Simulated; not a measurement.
CsCl-type YbAs

The computed numbers are results of PBE+U (U_eff = 6 eV on Yb 4f), scalar-relativistic (collinear spin) in a plane-wave PAW code at 420 eV, 6×6×6 k-mesh, Gaussian smearing of 0.05 eV. The datasets are the program's generated set soft_2.

```
CELL_PARAMETERS angstrom
3.62831 0.00000 0.00000
0.00000 3.62831 0.00000
0.00000 0.00000 3.62831
ATOMIC_POSITIONS crystal
Yb 0.00000 0.00000 0.00000
As 0.50000 0.50000 0.50000
```

The start was a prototype's sites filled with these elements. The Crystallography Open Database lists the compound in space group Fm-3m (rock salt), so this is a trial structure.

Starting moments: Yb 0.05 μB on each such atom, all parallel.

The open shells were started in several ways at this geometry:
- carried from the relaxation
- from atoms, symmetry kept, no search for lower states
- from atoms, default search
- from atoms, wider search

Do they end in different states?

No. All 4 end within 0.5 meV/atom, with a gap of zero (metallic), spin moments none and occupations Yb1 up: 0.99 0.99 0.99 0.99 1.00 1.00 1.00; Yb1 down: 0.99 0.99 0.99 0.99 1.00 1.00 1.00.

These numbers lack spin–orbit coupling. The run holds 0.9 f electrons more on Yb than the trivalent ion has, so it is divalent here. In such compounds it is trivalent as a rule, so this state is likely an artefact, and the extra f charge swells the ion. The k-mesh is coarse, so small energy differences aren't converged.

Time and hardware: 5 of the runs behind this (inputs of 2 atoms) needed 2.9 to 15 s of wall time each (median 12 s), on 2 threads of Arm Neoverse V1. Launch command: `dft run input.yaml --threads 2 --pin off --max-ram 2662MiB --backend cpu --events-out ev --progress --plain --runs-dir out`. The hosts were shared with other jobs. The program was a development build.
